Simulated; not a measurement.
Theory: DFT PBE, scalar-relativistic, plane waves, PAW. Several structures of Sn3S5 from a search were relaxed, and the powder pattern of one of them was computed from 10° to 70° in 2θ (λ = 1.5406 Å).

Cu Kα1 powder pattern (kinematic, no thermal factors).
```
2θ (°)  relative intensity
 12.86                   9
 19.35                  42
 23.11                   5
 24.01                   3
 25.89                  11
 26.54                 100
 32.53                   9
 32.91                  80
 33.57                   1
 35.47                   3
 38.46                  29
 39.27                   2
 40.28                  36
 42.34                  12
 46.06                  19
 46.17                   5
 46.95                  11
 47.23                  28
 49.16                   1
 51.50                  12
 52.15                   3
 52.24                   5
 53.22                   1
 53.67                   1
 54.65                   6
 54.99                  26
 57.85                  10
 58.52                   6
 58.79                   2
 63.06                   2
 63.78                  18
 65.70                   6
 68.11                  11
 68.12                   2
 68.19                   6
 69.02                   9
```

Problem. Which structure gives it?
A. Space group P4/mmm (No. 123), tetragonal, a = 3.845 Å, c = 13.753 Å. Sn on a site of symmetry 4mm has 1 S at 2.47 Å and 4 S at 2.78 Å; Sn on a site of symmetry 4/mmm is surrounded by 8 S at 3.10 Å; around S on a site of symmetry 4mm lie 1 S at 2.34 Å and 4 Sn at 2.78 Å; 2 more sites not described.
B. Space group Pm-3m (No. 221), cubic, a = 5.676 Å. Sn has 6 S at 2.84 Å; S on a site of symmetry 4/mmm is surrounded by 2 S at 2.84 Å and 4 Sn at 2.84 Å; S on a site of symmetry m-3m has 6 S at 2.84 Å; 1 more site not described.
C. Space group P1 (No. 1), triclinic, a = 7.014 Å, b = 7.119 Å, c = 7.183 Å, α = 63.2°, β = 63.7°, γ = 64.0°. Around Sn on its first site lie 5 S at 2.57–2.74 Å and 2 Sn at 3.35–3.36 Å; Sn on its second site has 5 S at 2.57–2.75 Å and 2 Sn at 3.35–3.36 Å; around S on its first site lie 3 Sn at 2.57–2.74 Å; 5 more sites not described.

Solution. A. Its strongest line, at 2θ = 26.54°, has d = λ/(2 sin θ) = 3.356 Å and is the (1 0 2) reflection of the conventional P4/mmm cell with a = 3.845 Å, c = 13.753 Å. The others have their strongest lines at 15.7° (P1); 31.5° (Pm-3m). In energy it lies 46 meV/atom above the lowest of those shown.

These are computed cells and needn't be stable.

Cost: 3 of the runs behind this (PBE cell relaxation; inputs of 8 atoms) took 75 s to 2.6 min of wall time each, on 1 to 4 threads of Intel Xeon Platinum 8259CL (Skylake/Cascade Lake). Launch command of the longest: `dft run input.yaml --threads 4 --pin off --max-ram 10240MiB --backend cpu --events-out ev --progress --plain --runs-dir out`. The hosts were shared, so the times are rough. The program was a development build.
